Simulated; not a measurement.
## Polymorphs of In₂SiH₂

Theory: DFT PBE, scalar-relativistic, plane waves, PAW. Settings: cutoff 420 eV, Γ-centred meshes spaced at most about 0.3 Å⁻¹, and about 0.25 Å⁻¹ or finer for metals (2π included), Gaussian smearing. No spin polarisation.

Energies over the elements count from the elements' standard structures at the same level (H₂ as a molecule), with no fitted energy shifts.

These are static total energies at zero pressure. Only the structures computed here compete, so a lower one can exist. Weakly bound directions are ill-defined at this level, which has no dispersion term (Pmma), and this can change margins and order among such cells. With hydrogen, zero-point motion can shift formation energies by some tens of meV/atom.

Invented guesses were relaxed alike, and ends that match in structure were merged. ΔE counts from the first row. Coordination counts H or Si atoms around In (for each partner element, those within 1.25 times its shortest distance or 1.15 times the sum of covalent radii, where it is the nearest in units of that sum or under 1.3; a slash parts the counts of unlike sites).

```json
{"#": "1", "reached from": "random cell", "type and space group": "I4/mmm (No. 139)", "atoms": "5", "Å³/atom": "16.7", "coordination": "In 4", "ΔE (meV/atom)": "0", "gap on mesh (eV)": "0.00"}
{"#": "2", "reached from": "random cell", "type and space group": "Pmma (No. 51)", "atoms": "10", "Å³/atom": "27.9", "coordination": "In 4", "ΔE (meV/atom)": "34", "gap on mesh (eV)": "0.00"}
{"#": "3", "reached from": "Sr2ZnSb2 type (P-6m2)", "type and space group": "P-6m2 (No. 187)", "atoms": "5", "Å³/atom": "20.6", "coordination": "In 2/3", "ΔE (meV/atom)": "82", "gap on mesh (eV)": "0.00"}
```

The lowest: Space group I4/mmm (No. 139), tetragonal, a = 4.930 Å, c = 6.860 Å. In has 4 H at 2.80 Å and 4 Si at 3.00 Å; Si has 8 In at 3.00 Å and 2 H at 3.05 Å; H is surrounded by 1 H at 0.77 Å, 4 In at 2.80 Å and 1 Si at 3.05 Å. Its energy over the elements is +0.23 eV/atom. A positive value: parting into the elements would lower its energy. An observed structure of this formula, if there is one, may be missing.

```
CELL_PARAMETERS angstrom
-2.46493 2.46493 3.43017
2.46493 -2.46493 3.43017
2.46493 2.46493 -3.43017
ATOMIC_POSITIONS crystal
In 0.75000 0.25000 0.50000
In 0.25000 0.75000 0.50000
Si 0.00000 0.00000 0.00000
H 0.55589 0.55589 0.00000
H 0.44411 0.44411 0.00000
```

The second: Space group Pmma (No. 51), orthorhombic, a = 5.974 Å, b = 11.855 Å, c = 3.934 Å. Around In lie 2 In at 2.99 Å and 4 Si at 3.01 Å; Si has 2 Si at 2.99 Å and 8 In at 3.01 Å; H has 1 H at 0.75 Å. The shortest distance is 0.77 Å (H–H) in the first and 0.75 Å (H–H) in the second. The first and the second both hold H–H pairs as short as in free H₂ molecules. Cells relaxed within their symmetry can be saddle points.

```yaml
crystal:
  lattice:
    - [5.97425, 0.00000, 0.00000]
    - [0.00000, 11.85455, 0.00000]
    - [0.00000, 0.00000, 3.93362]
  atoms:
    - { symbol: In, position: [0.00000, 0.35442, 0.50000] }
    - { symbol: In, position: [0.50000, 0.64558, 0.50000] }
    - { symbol: In, position: [0.00000, 0.64558, 0.50000] }
    - { symbol: In, position: [0.50000, 0.35442, 0.50000] }
    - { symbol: Si, position: [0.25000, 0.50000, 0.99997] }
    - { symbol: Si, position: [0.75000, 0.50000, 0.00003] }
    - { symbol: H, position: [0.81285, 0.00000, 0.23421] }
    - { symbol: H, position: [0.68715, 0.00000, 0.23421] }
    - { symbol: H, position: [0.18715, 0.00000, 0.76579] }
    - { symbol: H, position: [0.31285, 0.00000, 0.76579] }
```

Some structure types and database cells were kept out of the candidates from the start, so a known form may be missing.
